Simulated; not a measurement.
**ScPt3 (AuCu3 type): a single-point run**

Aim: a sound single-point run of ScPt3 (AuCu3 type). The structure is shown as the input types it.

Computed with an electronic-structure code (DFT PBE, scalar-relativistic, plane waves, PAW, unless a step's input says otherwise).

## 1. The system as given

Symmetry: Pm-3m, No. 221, cubic system. Conventional cell: a = 4.006 Å, b = 4.006 Å, c = 4.006 Å, α = 90.00°, β = 90.00°, γ = 90.00°. Sc (site symmetry m-3m) has 12 Pt at 2.83 Å as nearest neighbours. Pt (site symmetry 4/mmm) has 4 Sc at 2.83 Å and 8 Pt at 2.83 Å as nearest neighbours.

As a file:

```cif
data_structure
_symmetry_space_group_name_H-M 'P 1'
_symmetry_Int_Tables_number 1
_cell_length_a 4.0064
_cell_length_b 4.0064
_cell_length_c 4.0064
_cell_angle_alpha 90.000
_cell_angle_beta 90.000
_cell_angle_gamma 90.000
_cell_volume 64.31
loop_
_atom_site_label
_atom_site_type_symbol
_atom_site_fract_x
_atom_site_fract_y
_atom_site_fract_z
_atom_site_occupancy
Sc1 Sc 0.00000 0.00000 0.00000 1
Pt1 Pt 0.00000 0.50000 0.50000 1
Pt2 Pt 0.50000 0.50000 0.00000 1
Pt3 Pt 0.50000 0.00000 0.50000 1
```

## 2. Running it

Contents of input.yaml:

```yaml
crystal:
  lattice:
    - [4.0064100507, 0.0, 0.0]
    - [0.0, 4.0064100507, 0.0]
    - [0.0, 0.0, 4.0064100507]
  atoms:
    - { symbol: Sc, position: [0.0, 0.0, 0.0] }
    - { symbol: Pt, position: [0.0, 0.5, 0.5] }
    - { symbol: Pt, position: [0.5, 0.5, 0.0] }
    - { symbol: Pt, position: [0.5, 0.0, 0.5] }
basis:
  ecutwfc: "120 eV"
  ecutrho_ratio: 4
kpoints:
  mp_grid: { grid: [8, 8, 8] }
hamiltonian:
  xc: pbe
scf:
  occupations: { method: gaussian, width: 0.05 }
  max_iter: 50
output:
  forces: true
  stress: true
```

The run is started by

```bash
$ dft run input.yaml --threads 2 --pin off --max-ram 2662MiB --backend cpu --events-out ev --progress --plain --runs-dir out
```

**Question.** How will this run end, and is anything wrong with its input?

The program finished normally, with warnings (cutoff below recommended). It gives a pressure of 26 GPa, which is large; a structure far from rest gives such values too, whatever the setting.

Look at the input: basis.ecutwfc is 120 eV. The cutoff lies far under what these potentials need. The potentials' recommended cutoff is 420 eV.

The test: set basis.ecutwfc to 420.

Time and hardware: of two timed runs behind this (inputs of 4 atoms), the shorter took 0.88 s of wall time and the longer 2.1 s, on 2 threads of Arm Neoverse V1. For example: PBE single point, 2.1 s. The hosts were shared, and the program was a development build.
